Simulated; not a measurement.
## Polymorphs of Si₂Sn

Computed with DFT PBE, scalar-relativistic, plane waves, PAW. Settings: cutoff 420 eV, Γ-centred meshes spaced at most about 0.3 Å⁻¹, and about 0.25 Å⁻¹ or finer for metals (2π included), Gaussian smearing. No spin polarisation.

Formation energies are uncorrected and refer to the elements' standard structures at the same level. The references include grey tin.

Temperature and zero-point effects are left out. Larger cells and other orderings weren't all tried, so the list isn't exhaustive. For metals, differences of a few meV/atom aren't resolved. No dispersion correction is applied, so the spacing and binding between layers, chains or molecules are poorly described (P-3m1 at 21.3 Å³/atom), and this can change margins and order among such cells. The zero gap of P-3m1 at 25.3 Å³/atom may come from the functional, which often closes small gaps.

Invented guesses were relaxed alike, and ends that match in structure were merged. ΔE counts from the first row. Coordination counts Si atoms around Sn (those within 1.25 times the shortest such distance or 1.15 times the sum of covalent radii; a plus sign parts nearer from farther groups; the shortest distance is added where it is long for a bond). The ends were matched against large subsets of the Crystallography Open Database and the Materials Project, so a missing match doesn't prove that a structure is unreported.

```tsv
#	reached from	type and space group	atoms	Å³/atom	coordination	ΔE (meV/atom)	gap on mesh (eV)	in databases
1	Si and Sn ordered on diamond sites	P-3m1 (No. 164)	6	25.3	Sn 3	0	0.00	no match
2	Si and Sn ordered on diamond sites	P-3m1 (No. 164)	6	25.3	Sn 4	27	0.00	no match
3	Si and Sn ordered on fcc sites	P-3m1 (No. 164)	3	20.8	Sn 6 from 3.0 Å	103	0.00	no match
4	3R molybdenite type (R3m)	R3m (No. 160)	3	21.4	Sn 7 from 3.0 Å	132	0.00	no match
5	Si and Sn ordered on hcp sites	P6_3/mmc (No. 194)	6	21.6	Sn 8 from 3.1 Å	139	0.00	no match
6	Si/Sn ordered on a cell of N	P-3m1 (No. 164)	6	21.3	Sn 4 from 3.0 Å	167	0.00	no match
7	Si and Sn ordered on hcp sites	P-6m2 (No. 187)	6	20.9	Sn 3+3	249	0.00	no match
8	Si and Sn ordered on fcc sites	C2/m (No. 12)	3	20.1	Sn 10 from 3.0 Å	253	0.00	no match
9	cubic Laves (C15) type (Fd-3m)	cubic Laves (C15), Fd-3m (No. 227)	6	19.0	Sn 12 from 3.2 Å	315	0.00	no match
10	Si and Sn ordered on hcp sites	P-62m (No. 189)	6	20.6	Sn 9 from 3.1 Å	349	0.00	no match
11	4-, 6-connected net, elements by coordination	R-3m (No. 166)	3	24.8	Sn 6	438	0.00	no match
12	fluorite type (Fm-3m)	anti-fluorite, Fm-3m (No. 225)	3	23.6	Sn 8	617	0.00	no match
13	3-, 6-connected net, elements by coordination	P4_2/mmc (No. 131)	6	29.7	Sn 4	786	0.00	no match
```

The lowest: Space group P-3m1 (No. 164), trigonal, a = 4.149 Å, c = 10.174 Å. Around Si on its first site lie 4 Si at 2.36–2.50 Å; around Si on its second site lie 1 Si at 2.36 Å and 3 Sn at 2.57 Å; around Sn lie 3 Si at 2.57 Å and 1 Sn at 2.86 Å. Its energy over the elements is +0.13 eV/atom. It can't be a ground state, since the elements alone are lower. An observed structure of this formula, if there is one, may be missing.

```cif
data_structure
_symmetry_space_group_name_H-M 'P 1'
_symmetry_Int_Tables_number 1
_cell_length_a 4.1486
_cell_length_b 4.1486
_cell_length_c 10.1738
_cell_angle_alpha 90.000
_cell_angle_beta 90.000
_cell_angle_gamma 120.000
_cell_volume 151.64
loop_
_atom_site_label
_atom_site_type_symbol
_atom_site_fract_x
_atom_site_fract_y
_atom_site_fract_z
_atom_site_occupancy
Si1 Si 0.33333 0.66667 0.53463 1
Si2 Si 0.66667 0.33333 0.23316 1
Si3 Si 0.33333 0.66667 0.76684 1
Si4 Si 0.66667 0.33333 0.46537 1
Sn1 Sn 0.00000 0.00000 0.85969 1
Sn2 Sn 0.00000 0.00000 0.14031 1
```

The second: Space group P-3m1 (No. 164), trigonal, a = 4.147 Å, c = 10.199 Å. Si on its first site has 1 Si at 2.35 Å and 3 Sn at 2.57 Å; Si on its second site has 3 Si at 2.49 Å and 1 Sn at 2.63 Å; around Sn lie 4 Si at 2.57–2.63 Å. Counting Si atoms around Sn, the first has Sn 3 and the second has Sn 4. Shaken at random and relaxed again, row 11 came back. Cells without such a test can be saddle points.

```cif
data_structure
_symmetry_space_group_name_H-M 'P 1'
_symmetry_Int_Tables_number 1
_cell_length_a 4.1472
_cell_length_b 4.1472
_cell_length_c 10.1985
_cell_angle_alpha 90.000
_cell_angle_beta 90.000
_cell_angle_gamma 120.000
_cell_volume 151.91
loop_
_atom_site_label
_atom_site_type_symbol
_atom_site_fract_x
_atom_site_fract_y
_atom_site_fract_z
_atom_site_occupancy
Si1 Si 0.00000 0.00000 0.38487 1
Si2 Si 0.33333 0.66667 0.03410 1
Si3 Si 0.00000 0.00000 0.61513 1
Si4 Si 0.66667 0.33333 0.96590 1
Sn1 Sn 0.66667 0.33333 0.70794 1
Sn2 Sn 0.33333 0.66667 0.29206 1
```

Some structure types and database cells were kept out of the candidates from the start, so a known form may be missing.

The two lowest cells keep the fourfold, sp³-bonded diamond network, as expected for two group 14 elements with similar electronegativities. Neither density nor the number of Si neighbours around Sn alone sets the order: the close-packed arrangements lie higher, but so do the open nets in the last rows.

Even the best cell is unstable against Si and grey tin, in line with the well-known immiscibility of the two elements. Si–Sn bonds gain little from charge transfer, while the size mismatch costs strain energy: the Si–Si bonds within the layers are stretched to 2.50 Å, while those between layers stay at 2.36 Å. The lowest cell contains Sn–Sn bonds, whereas the second replaces them with additional Si–Sn bonds and lies 27 meV/atom higher. This suggests a tendency towards segregation, though differences in strain may contribute.

The results therefore give no support for an ordered Si₂Sn compound at equilibrium, but they don't settle whether a disordered alloy could be kept metastable, for instance in a strained film.
